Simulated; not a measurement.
Band table of Au (fcc type)

```xyz
1
Lattice="0.0000 2.0620 2.0620 2.0620 0.0000 2.0620 2.0620 2.0620 0.0000" Properties=species:S:1:pos:R:3 pbc="T T T"
Au    0.0000    0.0000    0.0000
```

The cell comes from a relaxation on PAW files under the same functional.

Computed with an electronic-structure code; functional r²SCAN, scalar-relativistic. Settings: a Γ-centred 16×16×16 k mesh, Fermi–Dirac smearing of 0.05 eV, no spin polarisation. Methods: LAPW: all electrons, basis error target 1 meV/atom.

Spin–orbit coupling is left out, which matters for the heavy atoms.

Path points, in fractions of the reciprocal vectors: Γ (0.000, 0.000, 0.000), X (0.500, 0.000, 0.500), U (0.625, 0.250, 0.625), K (0.375, 0.375, 0.750), L (0.500, 0.500, 0.500), W (0.500, 0.250, 0.750). The distance column jumps between branches of the path. Levels in eV from the Fermi level; bands 17 to 24, counted from the lowest band of the run. The gap is zero, the pressure 0.03 GPa.

```
# k(1/Å) point b17 b18 b19 b20 b21 b22 b23 b24
0.000 Γ -9.73 -4.76 -4.76 -4.76 -3.30 -3.30 15.22 19.17
0.218 - -9.49 -4.88 -4.66 -4.66 -3.43 -3.25 15.50 18.46
0.435 - -8.80 -5.20 -4.34 -4.34 -3.75 -3.10 16.26 17.46
0.653 - -7.79 -5.63 -4.05 -3.85 -3.85 -2.89 16.29 16.29
0.871 - -6.94 -6.07 -3.78 -3.22 -3.22 -2.64 14.18 14.18
1.088 - -6.80 -6.44 -2.55 -2.55 -2.40 -2.32 11.17 12.27
1.306 - -6.95 -6.69 -2.23 -2.00 -2.00 -0.16 7.72 10.94
1.524 X -7.03 -6.77 -2.17 -1.79 -1.79 1.31 5.84 10.46
1.601 - -7.02 -6.76 -2.19 -1.88 -1.80 1.44 5.81 10.32
1.677 - -6.96 -6.70 -2.26 -2.13 -1.82 1.78 5.71 9.96
1.754 - -6.88 -6.61 -2.46 -2.37 -1.87 2.26 5.55 9.47
1.831 - -6.79 -6.46 -2.82 -2.50 -1.93 2.84 5.31 8.93
1.908 - -6.69 -6.28 -3.19 -2.66 -2.01 3.48 4.98 8.43
1.985 - -6.58 -6.06 -3.54 -2.83 -2.11 4.16 4.54 8.00
2.062 U -6.46 -5.83 -3.86 -3.01 -2.22 4.01 4.88 7.68
2.995 K -6.46 -5.83 -3.86 -3.01 -2.22 4.01 4.88 7.68
3.226 - -6.10 -5.22 -4.67 -3.49 -2.63 2.12 7.20 7.43
3.457 - -5.94 -5.16 -4.95 -3.81 -3.12 0.25 8.30 9.68
3.688 - -6.51 -5.35 -4.71 -3.92 -3.62 -1.32 10.26 12.21
3.919 - -7.61 -5.29 -4.46 -4.08 -3.82 -2.48 12.83 14.55
4.150 - -8.70 -5.08 -4.45 -4.44 -3.61 -3.12 15.44 15.83
4.380 - -9.46 -4.85 -4.68 -4.65 -3.39 -3.29 15.51 17.82
4.611 Γ -9.73 -4.76 -4.76 -4.76 -3.30 -3.30 15.22 19.17
4.800 - -9.55 -4.81 -4.70 -4.70 -3.33 -3.33 15.42 18.07
4.988 - -9.04 -4.93 -4.56 -4.56 -3.36 -3.36 15.39 16.36
5.177 - -8.30 -4.95 -4.48 -4.48 -3.26 -3.26 12.98 16.41
5.365 - -7.63 -4.54 -4.54 -4.54 -2.95 -2.95 10.09 16.03
5.554 - -7.34 -4.66 -4.66 -3.40 -2.56 -2.56 7.17 15.38
5.742 - -7.29 -4.76 -4.76 -2.23 -2.23 -1.75 4.53 14.90
5.931 L -7.29 -4.80 -4.80 -2.11 -2.11 -0.62 3.08 14.73
6.085 - -7.19 -4.86 -4.73 -2.58 -2.13 -0.04 3.07 14.82
6.238 - -6.92 -5.03 -4.51 -3.31 -2.17 1.02 3.05 14.83
6.392 - -6.51 -5.26 -4.15 -3.97 -2.22 2.22 3.07 13.57
6.546 - -6.06 -5.52 -4.50 -3.74 -2.24 3.21 3.50 11.48
6.700 - -5.74 -5.63 -4.88 -3.46 -2.13 3.56 4.79 9.42
6.854 - -5.90 -5.31 -5.11 -3.40 -1.90 4.23 5.97 7.59
7.008 W -5.95 -5.18 -5.18 -3.42 -1.79 4.84 6.57 6.57
7.117 - -6.03 -5.60 -4.71 -3.33 -1.79 4.88 5.65 7.45
7.226 - -6.23 -5.95 -4.19 -3.11 -1.79 4.72 5.00 8.27
7.334 - -6.47 -6.25 -3.62 -2.83 -1.79 3.81 5.19 9.00
7.443 - -6.70 -6.48 -3.04 -2.56 -1.79 2.94 5.41 9.61
7.552 - -6.88 -6.64 -2.46 -2.35 -1.79 2.16 5.62 10.07
7.661 - -7.00 -6.74 -2.22 -1.99 -1.79 1.56 5.78 10.36
7.770 X -7.03 -6.77 -2.17 -1.79 -1.79 1.31 5.84 10.46
```

The run behind this took 29 s (wall time) on one thread of Arm Neoverse V1, with a peak memory of 0.42 GiB. Launch command: `dft run input.yaml --threads 1 --pin off --max-ram 2048MiB --backend cpu --events-out ev --progress --plain --runs-dir out`. The host was shared, and the program was a development build.
